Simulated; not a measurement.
**GaN (honeycomb monolayer): converging the G0W0 gap**

How do accuracy and time trade against each other in G0W0 on GaN (honeycomb monolayer)?

Main program and level: unnamed code; G0W0 on PBEsol, plane waves, PAW; PAW set soft_1.

## 1. Starting point

The cell holds 2 atoms: 1 Ga and 1 N. Cell: a = 3.179 Å, b = 3.179 Å, c = 23.200 Å, α = 90.0°, β = 90.0°, γ = 120.0°. Vacuum lies along c.

The structure was relaxed with PBEsol-D3(BJ). The runs that relaxed it are not among those shown. The Coulomb interaction is cut off across the vacuum.

## 2. 121 empty bands, screening to 41 eV

G0W0 replaces the xc potential by the self-energy, built once from these orbitals. Only a window of levels is corrected, while the sums run over the empty bands that the input names. This step takes PAW set soft_1 files.

The input, input.yaml:

```yaml
crystal:
  lattice:
    - [3.1787524345, 0.0, 0.0]
    - [-1.5893762173, 2.7528803607, 0.0]
    - [0.0, 0.0, 23.2]
  atoms:
    - { symbol: Ga, position: [0.3333333333, 0.6666666667, 0.5] }
    - { symbol: "N", position: [0.6666666667, 0.3333333333, 0.5] }
  periodic: [true, true, false]
kpoints:
  mp_grid: { grid: [6, 6, 1] }
hamiltonian:
  xc: pbesol
  pseudopotentials: { kind: paw, paw: { folder: soft_1 }, xc_functional: pbe }
scf:
  occupations: { method: fixed }
gw:
  n_empty_bands: 121
  ecut_chi: 41
  qp_bands: [v2, c2]
  qp_kpoints: band_edges
  screening: { model: contour_deformation }
```

Run with:

```bash
$ dft run input.yaml --threads 8 --pin off --max-ram 17510MiB --backend cpu --events-out ev --progress --plain --runs-dir out
```

Numbers of over 12 decimals in the logs are rounded to 6 here.

Log:

```text
Engine: dft, aarch64-unknown-linux-gnu
Pseudopotentials: kind: paw
Pseudopotential: Ga, paw, valence charge 13, recommended cutoff 420 eV (normal), soft_1/Ga.paw
Pseudopotential: N, paw, valence charge 5, recommended cutoff 420 eV (normal), soft_1/N.paw
Functional definition: PBEsol
  exchange = pbesol_x
  correlation = pbesol_c
Crystal: 2 atoms, lattice volume = 203.017 Å³
Basis set: ecut = 420 eV, 3989 PW (Γ)
Bands: 13, of which v1, the nominal top of the filled ones, is band 9 counted from 1 (8 counted from 0)
Symmetry: 12 space group operations
Space group: P-6m2 (ITA 187), of the structure as read, at distance tolerance 5.9e-5 Å
k-points: 7 of 36 (time reversal used)
Non-local potential: Ga, projectors of the file, l = 0: 2, l = 1: 2, l = 2: 3, l = 3: 1
Non-local potential: N, projectors of the file, l = 0: 2, l = 1: 2, l = 2: 1
PAW form: soft (Blöchl's): semilocal exchange-correlation on the pseudo side does not see the compensation charge
PAW frozen core: Ga, regenerated for the run's functional, and the local potential with it (the file was generated under x = pbe(κ = 0.804, μ = 0.219515), c = pbe(β = 0.066725))
PAW frozen core: N, regenerated for the run's functional, and the local potential with it (the file was generated under x = pbe(κ = 0.804, μ = 0.219515), c = pbe(β = 0.066725))
PAW one-centre angular grid: Ga, 590 points (default); XC on 64 Gauss nodes
PAW one-centre angular grid: N, 110 points (default); XC on 64 Gauss nodes
Initial density: superposition of atomic densities (neutral atoms: chi_scale 0, normalization atom)
Initial wavefunctions: pseudopotential atomic-orbital guess
Functional: x = pbesol(κ = 0.804, μ = 0.123457), c = pbesol(β = 0.046)
SCF iter   1: F=—  HF=-4124.590953 eV  |F-HF|=—  |Δ(HF+E_count)|=         —  Δρ=5.95e-2  dr2=9.38e0  ethr=3.10e-3  ⟨swp⟩=6.0  Hψ=536  notcnv=0  defer=14
preconditioner: auto → none  [insulator: Δε(μ)=4.419 eV  Ē_g=17.059 eV  n_scr=12 (ndim 8)  ℏωp=11.1 eV  f_vac=0.785  ε∞_Penn≈1.4]
SCF iter   2: F=—  HF=-4122.856244 eV  |F-HF|=—  |Δ(HF+E_count)|=    1.73e0  Δρ=4.49e-2  dr2=3.47e0  ethr=3.10e-3  ⟨swp⟩=4.1  Hψ=295  notcnv=0  defer=13
SCF iter   3: F=—  HF=-4121.973338 eV  |F-HF|=—  |Δ(HF+E_count)|=   8.83e-1  Δρ=9.48e-3  dr2=1.07e-1  ethr=3.10e-3  ⟨swp⟩=2.9  Hψ=250  notcnv=0  defer=13
SCF iter   4: F=—  HF=-4121.970437 eV  |F-HF|=—  |Δ(HF+E_count)|=   2.90e-3  Δρ=3.62e-3  dr2=2.08e-2  ethr=5.93e-4  ⟨swp⟩=3.1  Hψ=201  notcnv=0  defer=14
SCF iter   5: F=—  HF=-4121.958791 eV  |F-HF|=—  |Δ(HF+E_count)|=   1.16e-2  Δρ=1.12e-3  dr2=3.38e-3  ethr=1.15e-4  ⟨swp⟩=2.7  Hψ=189  notcnv=0  defer=14
SCF iter   6: F=—  HF=-4121.957744 eV  |F-HF|=—  |Δ(HF+E_count)|=   1.05e-3  Δρ=4.45e-4  dr2=3.64e-4  ethr=1.88e-5  ⟨swp⟩=2.3  Hψ=135  notcnv=0  defer=14
SCF iter   7: F=—  HF=-4121.957650 eV  |F-HF|=—  |Δ(HF+E_count)|=   9.49e-5  Δρ=5.71e-5  dr2=6.29e-6  ethr=2.02e-6  ⟨swp⟩=2.4  Hψ=177  notcnv=0  defer=14
SCF iter   8: F=—  HF=-4121.957647 eV  |F-HF|=—  |Δ(HF+E_count)|=   2.35e-6  Δρ=1.04e-5  dr2=1.79e-7  ethr=3.50e-8  ⟨swp⟩=3.3  Hψ=205  notcnv=0  defer=13
SCF iter   9: F=-4121.957647 eV  HF=-4121.957647 eV  |F-HF|=5.97e-9  |Δ(HF+E_count)|=   4.86e-8  Δρ=1.79e-6  dr2=4.60e-9  ethr=5.56e-10  ⟨swp⟩=9.0  Hψ=507  notcnv=0
SCF 1 converged in 9 iterations: F = -4121.957647 eV  dr2 = 4.60e-9
  greatest PAW one-centre occupation: 0.996 electrons in one spin orbital (limit 2), on the Ga atom at site 0 (counted from 0), in its partial waves of l = 2
NSCF: frozen V_eff on 7 k-points
G₀W₀ screening: q 1/7
[... further progress lines ...]
SCF converged after 9 iterations
Free energy (F): -4121.957647 eV
Harris-Foulkes:  -4121.957647 eV  (|F-HF|=5.97e-9)
Internal energy: -4121.957647 eV  (E = F + TS)
E sigma→0 (E₀):  -4121.957647 eV
Fermi energy:    -5.385014 eV
--- Per-component energies (eV) ---
  E_band       = -270.837020
  E_kinetic    = 238.896821
  E_local      = -19141.791390  (includes V_loc(G=0)·N_el)
  E_nonlocal   = -54.938523
  E_hartree    = 9624.108949
  E_xc         = -120.332307
  E_vxc        = -129.178378  (∫ρ·V_xc dr)
  E_paw        = -2078.010473  (= ΣΔE_a)
  E_vpaw       = -432.046307  (= ΣTr[D̂ρ^β])
  E_aug_tail   = 0.000615  (compensation charges beyond the density's cutoff)
  E_ewald      = 7409.217584
  E_core_change = 0.891078  (= ΣΔE_core)
  E_smearing   = -0.000000  (= −TS)
  E_closure    = -0.000000  (closes the sum)
  Σ components = -4121.957647   (vs F -4121.957647, Δ=0.00e0)
--- Band table (eV; the first three rows and the last of 7) ---
  k-point 0: bands = [... 5 lower, -17.7818, -8.0776, -5.6199, -5.6199, -3.0337, -0.4585 (-0.4633°), -0.0697, 0.6370]
  k-point 1: bands = [... 5 lower, -17.6340, -7.6330, -7.5033, -6.1562, -1.8112, -0.1127 (-0.1143°), 0.5829, 1.0664]
  k-point 2: bands = [... 5 lower, -17.1104, -10.2003, -7.0843, -6.5205, -0.4264, -0.0043, 1.9031, 2.3286]
  k-point 6: bands = [... 5 lower, -16.1934, -11.0143, -9.7908, -5.3850, -0.2608, 2.2373, 3.5387, 4.0737]
  ° read free of the cell's end (the report's vacuum.weakly_bound_levels)
--- G₀W₀: contour deformation, 6 samples at zero and on the imaginary axis and 2 off it, 36 q-points, 121 empty bands' worth ---
  eigenvalues of the whole cell's RPA ε∞ on this k-mesh (on a slab, of 1 + 4πα/V) = 1.1004, 1.8029, 1.8029; static W/v taken at q = 0 is 0.712916
  gw.qp_kpoints: band_edges: 7 of 7 stored k-points solved, in 1 pass; an edge of the gap read off the rows below is read off those points alone
  `?` marks the rows in doubt; gw_qp.tsv's column doubts and the gw_qp event give each row's grounds
    ik  band        ε_KS         Σx   Σc(E_QP)       V_xc       Z   E_QP_lin       E_QP  E_QP is
     0     8     -5.6199   -24.7838     3.1622   -20.8782  0.7624    -6.3776    -6.3633  root
     0     9     -5.6199   -24.7838     3.1622   -20.8782  0.7624    -6.3776    -6.3633  root
     0    10     -3.0337    -8.5446    -2.7962   -12.4786  0.8110    -1.8621    -1.8959  root
     0    11     -0.4585    -2.1456    -1.3143    -3.9977  0.8749     0.0847     0.0793  root
     1     8     -7.5033   -23.5923     3.3051   -19.3906  0.7462    -8.4263    -8.3999  root
     1     9     -6.1562   -24.0449     3.2591   -20.0334  0.7578    -6.9238    -6.9085  root
     1    10     -1.8112    -7.9269    -2.6200   -11.6783  0.8076    -0.6443    -0.6798  root
     1    11     -0.1127    -3.1866    -1.6707    -5.6125  0.8500     0.6526     0.6425  root
     2     8     -7.0843   -22.8289     3.4592   -18.6270  0.7481    -7.8431    -7.8270  root
     2     9     -6.5205   -19.1928     3.2548   -14.9858  0.7389    -7.5035    -7.4727  root
     2    10     -0.4264    -7.7761    -3.1554   -12.2370  0.7972     0.9351     0.8792  root
     2    11     -0.0043    -6.0045    -2.8268   -10.0651  0.7954     1.2773     1.2295  root
     3     8     -7.5000   -22.2551     3.5495   -17.9802  0.7435    -8.2411    -8.2253  root
     3     9     -5.7414   -20.5410     3.2430   -16.4565  0.7440    -6.6042    -6.5830  root
     3    10     -0.5847    -5.3876    -3.0744    -9.6236  0.8031     0.6178     0.5769  root
     3    11      0.0080    -9.2371    -3.5336   -14.2705  0.7920     1.5882     1.5078  root
     4     8     -7.3398   -22.5150     3.4248   -18.3060  0.7457    -8.1432    -8.1239  root
     4     9     -6.8447   -18.7928     3.3034   -14.5033  0.7353    -7.8660    -7.8309  root
     4    10     -0.4638    -6.7552    -2.8046   -10.7048  0.8024     0.7221     0.6813  root
     4    11      0.1431    -5.5195    -2.5665    -9.2528  0.8024     1.3506     1.3099  root
     5     8     -8.4702   -21.4351     3.6613   -16.9813  0.7303    -9.2852    -9.2626  root
     5     9     -5.7938   -20.3423     3.2114   -16.2759  0.7442    -6.6709    -6.6487  root
     5    10     -0.2785    -5.7330    -3.1174   -10.0841  0.7959     1.0034     0.9553  root
     5    11      1.0178    -8.4638    -3.5449   -13.4759  0.7744     2.5787     2.4850  root
     6     8     -9.7908   -20.2173     4.0038   -15.3927  0.7020   -10.6413   -10.6116  root
     6     9     -5.3850   -21.1702     3.2271   -17.1578  0.7456    -6.1879    -6.1703  root
     6    10     -0.2608    -5.3374    -3.3367    -9.9259  0.7947     1.0413     0.9910  root
     6    11      2.2373    -9.4475    -4.1862   -15.3048  0.7407     4.0776     3.9083  root ?
```

The job ended after 6 s (8 threads of Arm Neoverse V2, shared host; peak memory 1.2 GiB; 40 s of CPU time).

Reading the cycles: dr2 is the Hartree energy of the density residual (eV), the measure of convergence; HF is the Harris–Foulkes estimate of the energy, which meets the free energy F at convergence.

Numbers from this step:

```
bands summed                                 : 130
plane waves in the screening matrix          : 127
q-points in the mesh                         : 36
G0W0 gap on the mesh                         : 4.274 eV
k of the valence top                         : 0.3333, 0.3333, 0
k of the conduction bottom                   : 0, 0, 0
starting gap on the mesh                     : 2.351 eV
Z at the valence top                         : 0.7456
Z at the conduction bottom                   : 0.8110
least direct G0W0 gap on the computed points : 4.467 eV
```

The gap on the mesh goes from 2.35 eV to 4.27 eV, a correction of +1.92 eV. Between the two edge states, bare exchange in place of the xc potential would open the gap by 7.95 eV, and correlation takes back 6.02 eV.

## 3. 299 empty bands, screening to 75 eV

Another rung: the empty bands reach about as high as the screening cutoff, so the two stay in balance.

input.yaml, as its differences from that of step 2:

```diff
@@ -16,5 +16,6 @@
   occupations: { method: fixed }
+  convergence: { dr2_threshold: 1.0e-10 }
 gw:
-  n_empty_bands: 121
-  ecut_chi: 41
+  n_empty_bands: 299
+  ecut_chi: 75.0
   qp_bands: [v2, c2]
```

Log:

```text
[...]
Crystal: 2 atoms, lattice volume = 203.017 Å³
Basis set: ecut = 420 eV, 3989 PW (Γ)
Bands: 13, of which v1, the nominal top of the filled ones, is band 9 counted from 1 (8 counted from 0)
[... 1 set-up line as in the run before ...]
[...]
k-points: 7 of 36 (time reversal used)
[...]
SCF iter   1: F=—  HF=-4124.590953 eV  |F-HF|=—  |Δ(HF+E_count)|=         —  Δρ=5.95e-2  dr2=9.38e0  ethr=3.10e-3  ⟨swp⟩=6.0  Hψ=536  notcnv=0  defer=14
[...]
SCF iter  10: F=-4121.957647 eV  HF=-4121.957647 eV  |F-HF|=7.28e-12  |Δ(HF+E_count)|=   1.43e-9  Δρ=1.68e-7  dr2=3.18e-11  ethr=1.00e-12  ⟨swp⟩=8.9  Hψ=641  notcnv=0
SCF 1 converged in 10 iterations: F = -4121.957647 eV  dr2 = 3.18e-11
[...]
NSCF: frozen V_eff on 7 k-points
G₀W₀ screening: q 1/7
[... further progress lines ...]
SCF converged after 10 iterations
Free energy (F): -4121.957647 eV
[...]
Internal energy: -4121.957647 eV  (E = F + TS)
E sigma→0 (E₀):  -4121.957647 eV
Fermi energy:    -5.385037 eV
[...]
--- Band table (eV; the first three rows and the last of 7) ---
  k-point 0: bands = [... 5 lower, -17.7820, -8.0776, -5.6200, -5.6200, -3.0337, -0.4586 (-0.4633°), -0.0697, 0.6370]
  k-point 1: bands = [... 5 lower, -17.6341, -7.6330, -7.5033, -6.1562, -1.8113, -0.1128 (-0.1144°), 0.5828, 1.0664]
  k-point 2: bands = [... 5 lower, -17.1105, -10.2004, -7.0843, -6.5206, -0.4265, -0.0044, 1.9031, 2.3285]
  k-point 6: bands = [... 5 lower, -16.1935, -11.0144, -9.7909, -5.3850, -0.2609, 2.2372, 3.5386, 4.0736]
  ° read free of the cell's end (the report's vacuum.weakly_bound_levels)
[...]
bands read: the sum over 308 bands ends inside a degenerate multiplet in 1 slot, whose members it reads at an even weight; the widest, k=0: bands 308 to 309 (counted from 1) at 1/2 each
[...]
0     8     -5.6200   -24.7837     2.9362   -20.8781  0.7572    -6.6143    -6.5895  root
     0     9     -5.6200   -24.7837     2.9362   -20.8781  0.7572    -6.6143    -6.5895  root
     0    10     -3.0337    -8.5446    -2.8438   -12.4786  0.8072    -1.9146    -1.9435  root
     0    11     -0.4586    -2.1456    -1.3712    -3.9977  0.8749     0.0266     0.0224  root
     1     8     -7.5033   -23.5923     3.1317   -19.3905  0.7425    -8.6118    -8.5733  root
     1     9     -6.1562   -24.0448     3.0229   -20.0333  0.7535    -7.1721    -7.1448  root
     1    10     -1.8113    -7.9269    -2.7071   -11.6783  0.8049    -0.7388    -0.7669  root
     1    11     -0.1128    -3.1866    -1.7605    -5.6126  0.8492     0.5611     0.5527  root
[...]
5    11      1.0177    -8.4638    -3.7140   -13.4760  0.7723     2.3785     2.3158  root
     6     8     -9.7909   -20.2172     3.7763   -15.3927  0.7035   -10.8893   -10.8391  root
     6     9     -5.3850   -21.1702     3.0440   -17.1578  0.7388    -6.3808    -6.3534  root
     6    10     -0.2609    -5.3374    -3.5377    -9.9259  0.7941     0.8222     0.7899  root
     6    11      2.2372    -9.4475    -4.4126   -15.3048  0.7358     3.7943     3.6818  root ?
```

Run time: 26 s. Hardware: 8 threads; peak memory 3 GiB.

Numbers from this step:

- bands summed: 308
- plane waves in the screening matrix: 297
- q-points in the mesh: 36
- G0W0 gap on the mesh: 4.410 eV
- k of the valence top: 0.3333, 0.3333, 0
- k of the conduction bottom: 0, 0, 0
- starting gap on the mesh: 2.351 eV
- Z at the valence top: 0.7388
- Z at the conduction bottom: 0.8072
- least direct G0W0 gap on the computed points: 4.646 eV

Against the run with 6×6×1 mesh, 121 empty bands, screening to 41 eV, PAW set soft_1 files, the gap moves by +0.14 eV.

## 4. The runs together

Times are wall times on 8 threads of Arm Neoverse V2, shared host, good to a factor of about two.

```
 mesh           files            frequency  bands summed  cutoff (eV)  start (eV)  G0W0 (eV)  time  host memory (GiB)
6×6×1  PAW set soft_1  contour deformation           130           41       2.351      4.274   6 s                1.2
6×6×1  PAW set soft_1  contour deformation           308           75       2.351      4.410  26 s                3.0
```

How the two edges are built up, in eV (the quasiparticle level is the starting level plus Σx plus Σc less Vxc):

```
      run               edge  start      Σx     Σc     Vxc     Z     QP
130 bands        valence top  -5.38  -21.17   3.23  -17.16  0.75  -6.17
130 bands  conduction bottom  -3.03   -8.54  -2.80  -12.48  0.81  -1.90
308 bands        valence top  -5.38  -21.17   3.04  -17.16  0.74  -6.35
308 bands  conduction bottom  -3.03   -8.54  -2.84  -12.48  0.81  -1.94
```

## 5. Summary of results

| Quantity | Value |
| --- | --- |
| 130 bands, 41 eV | 4.274 eV |
| 308 bands, 75 eV | 4.410 eV |
| estimated limit in bands and cutoff | 4.51 eV |
| mesh and start | 6×6×1, PBEsol |

What this shows: A line in one over the bands through the two rungs gives 4.51 eV, +0.10 eV from the top rung; with two points alone it is an unchecked estimate. The rungs stand 0.23 eV (130 bands) and 0.10 eV (308 bands) from it. From 130 to 308 bands the gap moves by +0.14 eV while the time grows 4.3-fold. Σc changes by −0.18 eV at the valence top and −0.05 eV at the conduction bottom, so the valence edge carries most of the change. The mesh in the plane is coarse for a sheet; gap and any exciton binding can still move on denser ones. The many-body steps are scalar-relativistic: spin-orbit coupling is not in them.

[Paths, hosts, dates, memory and timing lines, banners, echoed tables and standing remarks are left out of the program output.]

[Logs are printed without paths, hosts, clocks, repeated set-up lines and the standing remarks that a program may print on its own settings, such as how far it seeks lower states.]

[Runs of the session that timed out or met a known fault of the program may be left out.]

[Cells called generated may have been cut or substituted from an entry of the Crystallography Open Database or the Materials Project.]

[Hosts, paths, dates, database ids (printed as entryN), source tags and the programs' standing remarks are cut or masked in the printed files.]
